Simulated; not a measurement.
## Notes on SiP$_{2}$C

```xyz
8
Lattice="0.0677 5.5834 -0.0500 5.5671 0.0677 -0.0081 2.8246 2.8697 -4.9754" Properties=species:S:1:pos:R:3 pbc="T T T"
P     4.2331    4.3609   -3.3073
P     1.1946    4.2882   -1.2426
P     7.1946    7.0357   -3.7180
P     4.0700    1.7771   -1.2919
C     5.6903    5.7905   -4.8256
C     5.5730    2.9321   -2.4501
Si    8.3878    8.4352   -4.9880
Si    2.7989    5.8782   -2.5753
```

Single point with r2SCAN, no spin polarisation. Cutoff 500 eV, PAW datasets, 4×4×4 (shifted by 0, 0.5, 0 steps) k mesh, methfessel-paxton filling (width 0.0857 eV).

(1) How is the charge shared?

(2) Is it stable against the elements?

(3) Where is the largest force?

(4) Is there a gap?

(5) Is the cell too large or too small?

Origin: a known structure type with other elements, at an estimated volume, so it need not be a known compound. Caveats: the k mesh is coarse if the cell is a metal; atoms or cell far from equilibrium.

Answers

(1) Bader charges in e: Si +1.48 to +1.86, P -1.12 to -0.27, C -0.46 to -0.38. In the mean Si gives up most and P takes most.

(2) 1.30 eV an atom against the elements' usual phases (free molecules for gases, crystals otherwise, with no correction for O₂ or N₂), so at this geometry it isn't bound against them. Relaxing would lower it.

(3) The largest is on P3: 5.80 eV/Å, components (-4.25, 2.10, -3.35). It makes 166° with the line to a nearest neighbour, Si8 at 1.96 Å, pointing away from it.

(4) It is a metal, with about 1.9 states/eV a cell as the mean within 0.25 eV of the Fermi level, mostly P p (38 %), C p (20 %) and Si p (15 %).

(5) The pressure is -9.6 GPa (compression positive), so with the atoms held at these fractions the cell would first shrink; the forces are large, so a full relaxation may end otherwise. The principal stresses -19.5, -7.5, -1.9 GPa differ, so its shape would change too.

The run behind this (8 atoms in its input) needed 3.6 min on one thread (processor not recorded). The program was a development build.
